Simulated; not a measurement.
Geometry optimisation: input, command and trajectory.

```yaml
crystal:
  lattice:
    - [4.0643475903, 0.0, 0.0]
    - [0.0, 4.0643475903, 0.0]
    - [0.0, 0.0, 4.0643475903]
  atoms:
    - { symbol: B, position: [0.0, 0.5, 0.25] }
    - { symbol: B, position: [0.0, 0.5, 0.75] }
    - { symbol: B, position: [0.25, 0.0, 0.5] }
    - { symbol: B, position: [0.75, 0.0, 0.5] }
    - { symbol: B, position: [0.5, 0.75, 0.0] }
    - { symbol: B, position: [0.5, 0.25, 0.0] }
    - { symbol: Ru, position: [0.0, 0.0, 0.0] }
    - { symbol: Ru, position: [0.5, 0.5, 0.5] }
basis:
  ecutwfc: 420
kpoints:
  mp_grid: { grid: [4, 4, 4] }
hamiltonian:
  xc: pbe
scf:
  occupations: { method: gaussian, width: 0.1 }
  lower_state_search: "off"
output:
  forces: true
  stress: true
  eigenvalues: true
relax:
  adjacent_minimum: "off"
  f_tol: 0.04
  max_steps: 70
  cell: { stress_tol: 0.4 }
```

```bash
dft run input.yaml --threads 1 --pin off --max-ram 2560MiB --backend cpu --events-out ev --progress --plain --runs-dir out
```

Theory: DFT PBE, scalar-relativistic, plane waves, PAW.

Of 3 frames 3 are shown, positions in Å and forces in eV/Å; the SCF threshold varies from step to step. Steps run on the plane waves of an earlier cell, with a Pulay correction in the pressure. The basis is chosen afresh for the last frame, the zero of the energies, and at times for earlier ones too; energy and pressure step there, also at an unchanged geometry.

```xyz
8
Lattice="4.0643 0.0000 0.0000 0.0000 4.0643 0.0000 0.0000 0.0000 4.0643" Properties=species:S:1:pos:R:3:forces:R:3 pbc="T T T" step=1 free_energy_over_end_meV_per_atom=3.17 pressure_GPa=-5.97
B     0.0000    2.0322    1.0161    0.0000    0.0000    0.0000
B     0.0000    2.0322    3.0483    0.0000    0.0000    0.0000
B     1.0161    0.0000    2.0322    0.0000    0.0000    0.0000
B     3.0483    0.0000    2.0322    0.0000    0.0000    0.0000
B     2.0322    3.0483    0.0000    0.0000    0.0000    0.0000
B     2.0322    1.0161    0.0000    0.0000    0.0000    0.0000
Ru    0.0000    0.0000    0.0000    0.0000    0.0000    0.0000
Ru    2.0322    2.0322    2.0322    0.0000    0.0000    0.0000
8
Lattice="4.0377 0.0000 0.0000 0.0000 4.0377 0.0000 0.0000 0.0000 4.0377" Properties=species:S:1:pos:R:3:forces:R:3 pbc="T T T" step=2 free_energy_over_end_meV_per_atom=-0.25 pressure_GPa=-0.23
B     0.0000    2.0189    1.0094    0.0000    0.0000    0.0000
B     0.0000    2.0189    3.0283    0.0000    0.0000    0.0000
B     1.0094    0.0000    2.0189    0.0000    0.0000    0.0000
B     3.0283    0.0000    2.0189    0.0000    0.0000    0.0000
B     2.0189    3.0283    0.0000    0.0000    0.0000    0.0000
B     2.0189    1.0094    0.0000    0.0000    0.0000    0.0000
Ru    0.0000    0.0000    0.0000    0.0000    0.0000    0.0000
Ru    2.0189    2.0189    2.0189    0.0000    0.0000    0.0000
8
Lattice="4.0377 0.0000 0.0000 0.0000 4.0377 0.0000 0.0000 0.0000 4.0377" Properties=species:S:1:pos:R:3:forces:R:3 pbc="T T T" step=3 free_energy_over_end_meV_per_atom=0.00 pressure_GPa=-0.24
B     0.0000    2.0189    1.0094    0.0000    0.0000    0.0000
B     0.0000    2.0189    3.0283    0.0000    0.0000    0.0000
B     1.0094    0.0000    2.0189    0.0000    0.0000    0.0000
B     3.0283    0.0000    2.0189    0.0000    0.0000    0.0000
B     2.0189    3.0283    0.0000    0.0000    0.0000    0.0000
B     2.0189    1.0094    0.0000    0.0000    0.0000    0.0000
Ru    0.0000    0.0000    0.0000    0.0000    0.0000    0.0000
Ru    2.0189    2.0189    2.0189    0.0000    0.0000    0.0000
```

The start puts this composition into another compound's structure type, which needn't suit it. At the end the space group is Pm-3n (tolerance 0.05 Å).

The run took 4.8 s on 1 thread of Arm Neoverse V1 (shared host), peak memory 0.32 GiB.

The k mesh is coarse.